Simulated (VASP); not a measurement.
# TiTe (Fm-3m) in VASP: a series of runs

One crystal, TiTe, is run at these levels: PBE, LDA, PBEsol; tasks: relaxation of cell and atoms.

All numbers are computed with VASP 6.6.1; they aren't measurements. Logs are shortened: lines on timing, memory, paths and dates and some standing lists are left out, and cuts for length are marked.

### 1 Starting point

The structure is cubic, space group Fm-3m (No. 225). Conventional cell: a = 6.100 Å, b = 6.100 Å, c = 6.100 Å, α = 90.00°, β = 90.00°, γ = 90.00°. Ti (site symmetry m-3m) has 6 Te at 3.05 Å as nearest neighbours. Around Te (site symmetry m-3m) lie 6 Ti at 3.05 Å.

The cell comes from a database or a generator and needn't be the stable form of this composition.

### 2 Relaxation of cell and atoms, PBE

INCAR reads:

```
SYSTEM = TiTe
  PREC = Accurate
  ENCUT = 600
  EDIFF = 1E-6
  ISMEAR = -1
  SIGMA = 0.05
  LREAL = .FALSE.
  LASPH = .TRUE.
  NELM = 100
  ALGO = Fast
  ISIF = 3
  LWAVE = .FALSE.
  LCHARG = .FALSE.
  GGA = PE
  IBRION = 2
  NSW = 60
  EDIFFG = -0.02
```

KPOINTS reads:

```
Automatic mesh
0
G
  8 8 8
  0 0 0
```

POSCAR reads:

```
TiTe
1.0
    0.0000000000      3.0500668100      3.0500668100
    3.0500668100      0.0000000000      3.0500668100
    3.0500668100      3.0500668100      0.0000000000
Ti Te
1 1
Direct
    0.5000000000      0.5000000000      0.5000000000
    0.0000000000      0.0000000000      0.0000000000
```

Potentials or basis: VASP PAW PBE potentials, release 64 (Ti_sv, Te).

Run with:

```console
> cat potpaw_PBE.64/Ti_sv/POTCAR potpaw_PBE.64/Te/POTCAR > POTCAR
> mpirun -np 1 vasp_std > vasp.out
```

OUTCAR:

```text
SYSTEM = TiTe
   PREC = Accurate
   ENCUT = 600
   EDIFF = 1E-6
   ISMEAR = -1
   LREAL = .FALSE.
   LASPH = .TRUE.
   NELM = 100
   ISIF = 3
   GGA = PE
   IBRION = 2
   NSW = 60
   EDIFFG = -0.02

 ion  position               nearest neighbor table
   1  0.500  0.500  0.500-   2 3.05   2 3.05   2 3.05   2 3.05   2 3.05   2 3.05
   2  0.000  0.000  0.000-   1 3.05   1 3.05   1 3.05   1 3.05   1 3.05   1 3.05

  LATTYP: Found a face centered cubic cell.
 ALAT       =     6.1001336200

  Lattice vectors:

 A1 = (   0.0000000000,   3.0500668100,   3.0500668100)
 A2 = (   3.0500668100,   0.0000000000,   3.0500668100)
 A3 = (   3.0500668100,   3.0500668100,   0.0000000000)

Analysis of symmetry for initial positions (statically):
=====================================================================
 Subroutine PRICEL returns:
 Original cell was already a primitive cell.

 Routine SETGRP: Setting up the symmetry group for a
 face centered cubic supercell.

 Subroutine GETGRP returns: Found 48 space group operations
 (whereof 48 operations were pure point group operations)
 out of a pool of 48 trial point group operations.

The static configuration has the point symmetry O_h .

Analysis of symmetry for dynamics (positions and initial velocities):
=====================================================================
 Subroutine PRICEL returns:
 Original cell was already a primitive cell.

 Routine SETGRP: Setting up the symmetry group for a
 face centered cubic supercell.

 Subroutine GETGRP returns: Found 48 space group operations
 (whereof 48 operations were pure point group operations)
 out of a pool of 48 trial point group operations.

The dynamic configuration has the point symmetry O_h .

 Subroutine INISYM returns: Found 48 space group operations
 (whereof 48 operations are pure point group operations),
 and found     1 'primitive' translations

----------------------------------------------------------------------------------------

                                     Primitive cell

  volume of cell :      56.7490

  direct lattice vectors                    reciprocal lattice vectors
     0.000000000  3.050066810  3.050066810    -0.163930835  0.163930835  0.163930835
     3.050066810  0.000000000  3.050066810     0.163930835 -0.163930835  0.163930835
     3.050066810  3.050066810  0.000000000     0.163930835  0.163930835 -0.163930835

  length of vectors
     4.313445849  4.313445849  4.313445849     0.283936536  0.283936536  0.283936536

  position of ions in fractional coordinates (direct lattice)
     0.500000000  0.500000000  0.500000000
     0.000000000  0.000000000  0.000000000

  ion indices of the primitive-cell ions
   primitive index   ion index
                 1           1
                 2           2

----------------------------------------------------------------------------------------

 KPOINTS: Automatic mesh

Automatic generation of k-mesh.
 Grid dimensions read from file:
 generate k-points for:    8    8    8

 Generating k-lattice:

  Cartesian coordinates                     Fractional coordinates (reciprocal lattice)
    -0.020491354  0.020491354  0.020491354     0.125000000  0.000000000  0.000000000
     0.020491354 -0.020491354  0.020491354     0.000000000  0.125000000  0.000000000
     0.020491354  0.020491354 -0.020491354     0.000000000  0.000000000  0.125000000

  Length of vectors
     0.035492067  0.035492067  0.035492067

  Shift w.r.t. Gamma in fractional coordinates (k-lattice)
     0.000000000  0.000000000  0.000000000

 Subroutine IBZKPT returns following result:
 ===========================================

 Found     29 irreducible k-points:

 Following reciprocal coordinates:
            Coordinates               Weight
  0.000000  0.000000  0.000000      1.000000
  0.125000  0.000000  0.000000      8.000000
  0.250000  0.000000  0.000000      8.000000
  0.375000  0.000000  0.000000      8.000000
  0.500000  0.000000  0.000000      4.000000
  0.125000  0.125000  0.000000      6.000000
[... 16 lines left out ...]
  0.500000  0.250000  0.125000     48.000000
 -0.375000  0.250000  0.125000     24.000000
 [... further k-points ...]
   k-points           NKPTS =     29   k-points in BZ     NKDIM =     29   number of bands    NBANDS=     13
   number of dos      NEDOS =    301   number of ions     NIONS =      2
   total plane-waves  NPLWV =  46656
   dimension x,y,z NGX =    36 NGY =   36 NGZ =   36
   dimension x,y,z NGXF=    72 NGYF=   72 NGZF=   72
   ions per type =               1   1
   NGX,Y,Z   is equivalent  to a cutoff of  13.87, 13.87, 13.87 a.u.
   NGXF,Y,Z  is equivalent  to a cutoff of  27.75, 27.75, 27.75 a.u.
 SYSTEM =  TiTe
   PREC   = accura    normal or accurate (medium, high low for compatibility)
   ISTART =      0    job   : 0-new  1-cont  2-samecut
   ICHARG =      2    charge: 1-file 2-atom 10-const
   ISPIN  =      1    spin polarized calculation?
   LNONCOLLINEAR =      F non collinear calculations
   LSORBIT =      F    spin-orbit coupling
   LASPH  =      T    aspherical Exc in radial PAW
   ENCUT  =  600.0 eV  44.10 Ry    6.64 a.u.   8.62  8.62  8.62*2*pi/ulx,y,z
   NELM   =    100;   NELMIN=  2; NELMDL= -5     # of ELM steps
   EDIFF  = 0.1E-05   stopping-criterion for ELM
   LREAL  =      F    real-space projection
   EDIFFG = -.2E-01   stopping-criterion for IOM
   NSW    =     60    number of steps for IOM
   IBRION =      2    ionic relax: 0-MD 1-quasi-New 2-CG
   NFREE  =      1    steps in history (QN), initial steepest desc. (CG)
   ISIF   =      3    stress and relaxation
   ISYM   =      2    0-nonsym 1-usesym 2-fastsym
   POTIM  = 0.5000    time-step for ionic-motion
   TEBEG  =    0.0;   TEEND  =   0.0 temperature during run
   PSTRESS=    0.0 pullay stress
   NELECT =      18.0000    total number of electrons
   NUPDOWN=      -1.0000    fix difference up-down
   EMIN   =  10.00;   EMAX   =-10.00  energy-range for DOS
   EFERMI =   0.00;   METHOD = LEGACY
   ISMEAR =    -1;   SIGMA  =   0.05  broadening in eV -4-tet -1-fermi 0-gaus
   EFERMI_NEDOS =   21; number of points for ismear=-14 and -15
   IALGO  =     68    algorithm
   IMIX   =      4    mixing-type and parameters
     AMIX     =   0.40;   BMIX     =  1.00
     AMIX_MAG =   1.60;   BMIX_MAG =  1.00
  volume/ion in A,a.u.               =      28.37       191.48
  Fermi-wavevector in a.u.,A,eV,Ry     =   1.116468  2.109819 16.959676  1.246501
  Thomas-Fermi vector in A             =   2.253082
   LORBIT       =      0    0 simple, 1 ext, 2 COOP (PROOUT), +10 PAW based schemes
   GGA     = PE    functional components
   LHFCALC =     F    Hartree Fock is set to
   AEXX    =    0.0000 exact exchange contribution
   IVDW    =     0    specifies the selected vdW correction
   LEPSILON=     F    determine dielectric tensor
   LRPA    =     F    only Hartree local field effects (RPA)
 conjugate gradient relaxation of ions
 non-spin polarized calculation
 RMM-DIIS sequential band-by-band and
  energy-cutoff  :      600.00
  volume of cell :       56.75
 maximum number of plane-waves:      1924
 NGX is ok and might be reduce to    36
   NGX = 17   NGY = 17   NGZ = 17

--------------------------------------- Ionic step        1  -------------------------------------------

 number of electron      18.0000002 magnetization

 Free energy of the ion-electron system (eV)
  ---------------------------------------------------
  ext. energy  EPLUGINS =         0.00000000
  ---------------------------------------------------
  free energy    TOTEN  =       -11.16562676 eV

  energy without entropy =      -11.12413127  energy(sigma->0) =      -11.14487901

 E-fermi :   6.7025     XC(G=0):  -9.5547

 val. band max:        6.6849707753   @ k =  -0.2500   0.1250   0.0000
 cond. band min:       6.7059561624   @ k =   0.1250   0.1250   0.0000
 fundamental gap:      0.0209853871
 Fermi energy:         6.7025328325

 k-point     1 :       0.0000    0.0000    0.0000
  band No.  band energies     occupation
      1     -51.2610      2.00000
      2     -27.5278      2.00000
      3     -27.5278      2.00000
      4     -27.5278      2.00000
      5      -5.8751      2.00000
      6       5.1996      2.00000
      7       5.1996      2.00000
      8       5.1996      2.00000
      9       6.2316      1.99984
     10       6.2316      1.99984
     11       6.2384      1.99981
     12       6.3731      1.99725
     13       7.5781      0.00000

 k-point     2 :       0.1250    0.0000    0.0000
  band No.  band energies     occupation
      1     -51.2610      2.00000
      2     -27.5293      2.00000
      3     -27.5279      2.00000
      4     -27.5279      2.00000
      5      -5.7646      2.00000
      6       4.1274      2.00000
      7       4.7162      2.00000
      8       4.7162      2.00000
      9       6.3389      1.99861
     10       6.3389      1.99861
     11       6.4390      1.98976
     12       6.9489      0.01439
     13       6.9490      0.01435
[... 794 lines left out ...]
 VOLUME and BASIS-vectors are now :
 -----------------------------------------------------------------------------
  energy-cutoff  :      600.00
  volume of cell :       42.66
      direct lattice vectors                 reciprocal lattice vectors
    -0.000000000  2.773267909  2.773267909    -0.180292715  0.180292715  0.180292715
     2.773267909 -0.000000000  2.773267909     0.180292715 -0.180292715  0.180292715
     2.773267909  2.773267909  0.000000000     0.180292715  0.180292715 -0.180292715

 POSITION                                       TOTAL-FORCE (eV/Angst)
 -----------------------------------------------------------------------------------
      2.77327      2.77327      2.77327        -0.000000     -0.000000     -0.000000
      2.77327      2.77327      0.00000         0.000000      0.000000      0.000000
 -----------------------------------------------------------------------------------
    total drift:                                0.000000      0.000000      0.000000

  FREE ENERGIE OF THE ION-ELECTRON SYSTEM (eV)
  ---------------------------------------------------
  free  energy   TOTEN  =       -11.6042319861 eV

  energy  without entropy=      -11.5777234598  energy(sigma->0) =      -11.59097772

--------------------------------------- Ionic step        3  -------------------------------------------

 number of electron      17.9999999 magnetization

 Free energy of the ion-electron system (eV)
  ---------------------------------------------------
  ext. energy  EPLUGINS =         0.00000000
  ---------------------------------------------------
  free energy    TOTEN  =       -11.64336680 eV

  energy without entropy =      -11.61517522  energy(sigma->0) =      -11.62927101

 E-fermi :   9.3036     XC(G=0): -10.5856

 val. band max:        9.2954495906   @ k =  -0.2500   0.2500   0.0000
 cond. band min:       9.3286450835   @ k =   0.5000   0.5000   0.0000
 fundamental gap:      0.0331954929
 Fermi energy:         9.3036252084

 k-point     1 :       0.0000    0.0000    0.0000
  band No.  band energies     occupation
      1     -48.4238      2.00000
      2     -24.7175      2.00000
      3     -24.7175      2.00000
      4     -24.7175      2.00000
      5      -4.4631      2.00000
      6       7.9531      2.00000
      7       7.9531      2.00000
      8       7.9531      2.00000
      9       8.5325      2.00000
     10       8.5325      2.00000
     11       8.5325      2.00000
     12       8.8189      1.99988
     13       8.8189      1.99988

 k-point     2 :       0.1250    0.0000    0.0000
  band No.  band energies     occupation
      1     -48.4235      2.00000
      2     -24.7223      2.00000
      3     -24.7177      2.00000
      4     -24.7177      2.00000
      5      -4.2964      2.00000
      6       6.5332      2.00000
      7       7.1165      2.00000
      8       7.1165      2.00000
      9       8.7025      1.99999
     10       8.7025      1.99999
     11       8.9790      1.99698
     12       9.7702      0.00018
     13       9.7702      0.00018
[... 365 lines left out ...]
 VOLUME and BASIS-vectors are now :
 -----------------------------------------------------------------------------
  energy-cutoff  :      600.00
  volume of cell :       45.14
      direct lattice vectors                 reciprocal lattice vectors
    -0.000000000  2.825950884  2.825950884    -0.176931596  0.176931596  0.176931596
     2.825950884 -0.000000000  2.825950884     0.176931596 -0.176931596  0.176931596
     2.825950884  2.825950884  0.000000000     0.176931596  0.176931596 -0.176931596

 POSITION                                       TOTAL-FORCE (eV/Angst)
 -----------------------------------------------------------------------------------
      2.82595      2.82595      2.82595         0.000000     -0.000000     -0.000000
      0.00000      0.00000      0.00000        -0.000000      0.000000      0.000000
 -----------------------------------------------------------------------------------
    total drift:                                0.000000      0.000000      0.000000

  FREE ENERGIE OF THE ION-ELECTRON SYSTEM (eV)
  ---------------------------------------------------
  free  energy   TOTEN  =       -11.6433667967 eV

  energy  without entropy=      -11.6151752183  energy(sigma->0) =      -11.62927101

 reached required accuracy - stopping structural energy minimisation
```

It took 1.7 min on 1 thread of Intel Xeon 6975P-C (Granite Rapids), shared host; peak memory 0.23 GiB.

What came out:

```yaml
Free_energy: -11.6434 eV
Relaxed_volume: 22.57 Å³/atom
Relaxed_cell: a = 3.996 Å, b = 3.996 Å, c = 3.996 Å, α = 60.00°, β = 60.00°, γ = 60.00°
Space_group_after_relaxing_to_0.05_Å: Fm-3m (No. 225)
Energy_gained_by_relaxing: 238.9 meV/atom
Ionic_steps: 3
Pressure_after_relaxing: 0.0 GPa
```

Step by step:
```csv
step,energy change (eV),largest force (eV/Å),pressure (GPa),volume (Å³)
1,0.0000,0.0000,-10.62,56.75
2,-0.4386,0.0000,5.04,42.66
3,-0.4777,0.0000,0.04,45.14
```

Final structure:
```yaml
crystal:
  lattice:
    - [0.00000, 2.82595, 2.82595]
    - [2.82595, 0.00000, 2.82595]
    - [2.82595, 2.82595, 0.00000]
  atoms:
    - { symbol: Ti, position: [0.50000, 0.50000, 0.50000] }
    - { symbol: Te, position: [0.00000, 0.00000, 0.00000] }
```

Caveat: the volume moved by over 15 % at a fixed basis, so the end points are rough; the bands computed are all filled at some k points, so no gap is given.

(Part 1 of 2 ends here.)
